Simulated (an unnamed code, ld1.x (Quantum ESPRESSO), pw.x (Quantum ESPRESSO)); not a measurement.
From atom to crystal: ultrasoft potential for Mg

- Element: magnesium
- Generator: ld1.x (Quantum ESPRESSO) 7.5
- Type: ultrasoft
- Functional: PBE
- Relativity: scalar-relativistic
- Frozen core: [Ne]
- Valence charge: 2
- Reference configuration: 3s2 3p0
- Partial waves: 3s (bound): rcut 1.60, rcutus 2.20 bohr; 3s channel at 1.05 Ry: rcut 1.60, rcutus 2.20 bohr; 3p (bound, empty): rcut 2.45, rcutus 2.90 bohr; 3p channel at 1.85 Ry: rcut 2.45, rcutus 2.90 bohr; 3d channel at 0.2 Ry: rcut 2.10, rcutus 2.35 bohr; 3d channel at 2.8 Ry: rcut 2.10, rcutus 2.35 bohr
- Local potential: all-electron potential smoothed inside 1.85 bohr (lloc = -1)
- Core correction: none
- Augmentation charge: PSQ, inside the norm-conserving radii

Crystal test: sc Mg in pw.x 7.5, no spin, 11³ k-points, Fermi–Dirac smearing 0.01 Ry, cutoffs 40/320 Ry. The reference is all-electron LAPW (unnamed code) with the same functional, mesh and smearing; V0 and B0 come from Birch–Murnaghan fits to the pressures at five volumes. Errors are pseudo minus all-electron; Δ is the rms difference of the E(V) curves that follow from these fits, minima aligned, over ±6 % about the mean V0. Mesh and smearing are coarse, so the numbers serve the comparison and aren't converged zero-temperature values; the lattice is a test structure that the element need not adopt.

```csv
V (Å³/atom),P all-electron (GPa),P pseudo (GPa)
26.402,1.08,1.65
27.097,0.42,0.95
27.792,-0.17,0.33
28.487,-0.69,-0.21
29.182,-1.14,-0.69
```

All-electron: a0 = 3.021 Å (V0 = 27.58 Å³/atom), B0 = 22.7 GPa.

Pseudopotential: mean pressure error (GPa): +0.51; a0 (Å): 3.044; a0 error (%): +0.75; B0 error (%): -3.6; Δ (meV/atom): 3.0. This is a poor potential for the solid.

**Question.** At the middle volume, how do free energy and pressure move when the wave cutoff is lowered (ecutrho held at 320 Ry)?

**Answer.**

```csv
cutoff (Ry),shift of F (meV/atom),shift of P (GPa)
18,+0.3,-0.00
24,+0.1,+0.00
32,+0.0,-0.00
```

Input at the middle volume:

```
&control
  calculation='scf', prefix='x', pseudo_dir='./', outdir='./tmp', tstress=.true., disk_io='low'
/
&system
  ibrav=0, nat=1, ntyp=1, ecutwfc=40, ecutrho=320, nbnd=8,
  occupations='smearing', smearing='fd', degauss=0.01
/
&electrons
  conv_thr=1e-09, mixing_beta=0.4, electron_maxstep=70
/
ATOMIC_SPECIES
Mg 1.0 Mg.UPF
CELL_PARAMETERS angstrom
  3.02905110 0.00000000 0.00000000
  0.00000000 3.02905110 0.00000000
  0.00000000 0.00000000 3.02905110
ATOMIC_POSITIONS crystal
Mg 0.0000 0.0000 0.0000
K_POINTS automatic
11 11 11 0 0 0
```

```bash
pw.x < Mg.scf.in > Mg.scf.out
```

Lines of the output:

```
Message from routine setup:
     using ibrav=0 with symmetry is DISCOURAGED, use correct ibrav instead
     lattice parameter (alat)  =       5.7241  a.u.
     unit-cell volume          =     187.5497 (a.u.)^3
     number of electrons       =         2.00
     number of Kohn-Sham states=            8
     kinetic-energy cutoff     =      40.0000  Ry
     charge density cutoff     =     320.0000  Ry
     scf convergence threshold =      1.0E-09
     Exchange-correlation= PBE
     number of k points=    56  Fermi-Dirac smearing, width (Ry)=  0.0100
     iteration #  1     ecut=    40.00 Ry     beta= 0.40
     total energy              =      -1.73562027 Ry
     estimated scf accuracy    <       0.00305809 Ry
     iteration #  2     ecut=    40.00 Ry     beta= 0.40
     total energy              =      -1.73565975 Ry
     estimated scf accuracy    <       0.00105724 Ry
     iteration #  3     ecut=    40.00 Ry     beta= 0.40
     total energy              =      -1.73567488 Ry
     estimated scf accuracy    <       0.00000097 Ry
     iteration #  4     ecut=    40.00 Ry     beta= 0.40
     total energy              =      -1.73567587 Ry
     estimated scf accuracy    <          4.3E-09 Ry
     iteration #  5     ecut=    40.00 Ry     beta= 0.40
     the Fermi energy is     2.4851 ev
!    total energy              =      -1.73567588 Ry
     estimated scf accuracy    <          1.6E-10 Ry
     smearing contrib. (-TS)   =      -0.00190635 Ry
     The total energy is F=E-TS. E is the sum of the following terms:
     one-electron contribution =       1.06053771 Ry
     hartree contribution      =       0.00478045 Ry
     xc contribution           =      -0.81637678 Ry
     ewald contribution        =      -1.98271091 Ry
     convergence has been achieved in   5 iterations
          total   stress  (Ry/bohr**3)                   (kbar)     P=        3.34
```

The run at the middle volume (56 k-points, 5 iterations) took about 5.2 s on one core of a shared host (Neoverse-V1, 32 threads, 247 GiB, load 23).
